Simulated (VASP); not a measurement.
# GaSb in VASP 6.6.1, single-point calculation

INCAR

```
ISMEAR = -1
LREAL = .FALSE.
NBANDS = 21
GGA = PE
LASPH = .TRUE.
IBRION = -1
SIGMA = 0.02
ENCUT = 520
NELM = 120
NSW = 0
EDIFF = 1E-9
ISIF = 2
LWAVE = .FALSE.
LCHARG = .FALSE.
PREC = Accurate
```

KPOINTS

```
KPOINTS created by Atomic Simulation Environment
0
Gamma
8 8 8
0 0 0
```

POSCAR

```
Ga Sb
 1.0000000000000000
     0.0645878467000000    3.1304666458999999    3.1304666458999999
     3.1304666458999999    0.0645878467000000    3.1304666458999999
     3.1304666458999999    3.1304666458999999    0.0645878467000000
 Ga  Sb
   1   1
Cartesian
  0.0074339788605308  0.0074339788605308  0.0074339788605308
  1.5739463057644691  1.5739463057644691  1.5739463057644696
```

The recommended PBE PAW datasets give the neutral cell 18 valence electrons.

Command

```
mpirun -np 1 vasp_std
```

Task: Predict the outcome of this run.

Result: It converged. Results: gap between bands v and c on the k mesh 0.00 eV; least direct gap on the k mesh 0.00 eV; pressure 0.5 GPa; largest force 0.03 eV/Å. Band v is the last that the valence electrons fill when counted band by band, and c is the next.

OSZICAR

```
N       E                     dE             d eps       ncg     rms          rms(c)
DAV:   1     0.105128909635E+03    0.10513E+03   -0.78764E+03  2894   0.103E+03
DAV:   2     0.381437673143E+01   -0.10131E+03   -0.95077E+02  2988   0.301E+02
DAV:   3    -0.715146584589E+01   -0.10966E+02   -0.10883E+02  3240   0.656E+01
DAV:   4    -0.740243309062E+01   -0.25097E+00   -0.25083E+00  3199   0.108E+01
DAV:   5    -0.740694433443E+01   -0.45112E-02   -0.45111E-02  3319   0.141E+00    0.305E+00
DAV:   6    -0.736661854451E+01    0.40326E-01   -0.49986E-02  3991   0.288E+00    0.179E+00
DAV:   7    -0.735517635556E+01    0.11442E-01   -0.29389E-02  3206   0.114E+00    0.349E-01
DAV:   8    -0.735619389786E+01   -0.10175E-02   -0.41505E-03  3269   0.551E-01    0.818E-02
DAV:   9    -0.735666622538E+01   -0.47233E-03   -0.60318E-04  3151   0.157E-01    0.284E-02
DAV:  10    -0.735671356882E+01   -0.47343E-04   -0.43721E-05  3217   0.342E-02    0.809E-03
DAV:  11    -0.735673089310E+01   -0.17324E-04   -0.19679E-05  3100   0.227E-02    0.713E-03
DAV:  12    -0.735673174376E+01   -0.85066E-06   -0.19146E-06  3273   0.884E-03    0.583E-04
DAV:  13    -0.735673167981E+01    0.63943E-07   -0.60052E-08  3674   0.131E-03    0.313E-04
DAV:  14    -0.735673175120E+01   -0.71389E-07   -0.11786E-08  3210   0.468E-04    0.757E-05
DAV:  15    -0.735673176919E+01   -0.17985E-07   -0.53743E-10  2850   0.142E-04    0.254E-05
DAV:  16    -0.735673177359E+01   -0.44010E-08   -0.21071E-10  2625   0.724E-05    0.108E-05
DAV:  17    -0.735673177223E+01    0.13624E-08   -0.28860E-11  1770   0.335E-05    0.934E-06
DAV:  18    -0.735673177174E+01    0.48749E-09   -0.49435E-12  1750   0.223E-05
   1 F= -.73567318E+01 E0= -.73566772E+01  d E =-.109160E-03
```

On sound settings PBE gives a gap of 0.00 eV on its mesh and a pressure of 0.5 GPa for the intended cell.

The VASP run behind this (2 atoms in its input) needed 38 s of wall time on one MPI rank of Intel Xeon 6975P-C. The host was shared with other jobs.
